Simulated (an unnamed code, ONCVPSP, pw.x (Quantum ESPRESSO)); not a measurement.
**What a changed setting does to a pw.x run (fcc H)**

Potential: optimised norm-conserving Vanderbilt (ONCV), ONCVPSP 4.0.1, PBE; core none, reference 1s1; waves: 1s: rc 1.25 bohr, ncon 4, nbas 9, qcut 5.4 1/bohr, 2 projectors, debl 1.5 Ha; p scattering state at 0.07 Ha: rc 1.05 bohr, ncon 4, nbas 8, qcut 6.8 1/bohr, 2 projectors, debl 0.6 Ha; local part: polynomial inside 0.80 bohr (lpopt 5, dvloc0 0 Ha); core correction: none.

The reference run (k-mesh 18³, cutoffs 75/300 Ry, Fermi–Dirac 0.01 Ry, mixing_beta 0.4, conv_thr 1e-9, no spin) gives -0.45 GPa at 2.975 Å³/atom, where all-electron LAPW gives -0.20 GPa. This run, with its own iteration cap, changes occupations to fixed, a wrong or extreme entry chosen on purpose.

```
&control
  calculation='scf', prefix='x', pseudo_dir='./', outdir='./tmp', tstress=.true., disk_io='none'
/
&system
  ibrav=0, nat=1, ntyp=1, ecutwfc=75, ecutrho=300, nbnd=7,
  occupations='fixed'
/
&electrons
  conv_thr=1e-09, mixing_beta=0.4, electron_maxstep=70
/
ATOMIC_SPECIES
H 1.0 H.UPF
CELL_PARAMETERS angstrom
  0.00000000 1.14152561 1.14152561
  1.14152561 0.00000000 1.14152561
  1.14152561 1.14152561 0.00000000
ATOMIC_POSITIONS crystal
H 0.0000 0.0000 0.0000
K_POINTS automatic
18 18 18 0 0 0
```

```bash
pw.x < H.scf.in > H.scf.out
```

Task: How does the run end?

Result: It stops with "electrons: charge is wrong: smearing is needed".

```
Message from routine setup:
     the system is metallic, specify occupations
     Message from routine setup:
     using ibrav=0 with symmetry is DISCOURAGED, use correct ibrav instead
     lattice parameter (alat)  =       3.0507  a.u.
     unit-cell volume          =      20.0763 (a.u.)^3
     number of electrons       =         1.00
     number of Kohn-Sham states=            7
     kinetic-energy cutoff     =      75.0000  Ry
     charge density cutoff     =     300.0000  Ry
     scf convergence threshold =      1.0E-09
     Exchange-correlation= PBE
     number of k points=   195
     iteration #  1     ecut=    75.00 Ry     beta= 0.40
     Error in routine electrons (1):
     charge is wrong: smearing is needed
```

The run took about 3.6 s on one core of a shared host (Intel(R) Xeon(R) Processor @ 2.60GHz, 24 threads, 32 GiB, load 20).

The version of Quantum ESPRESSO was 7.5.
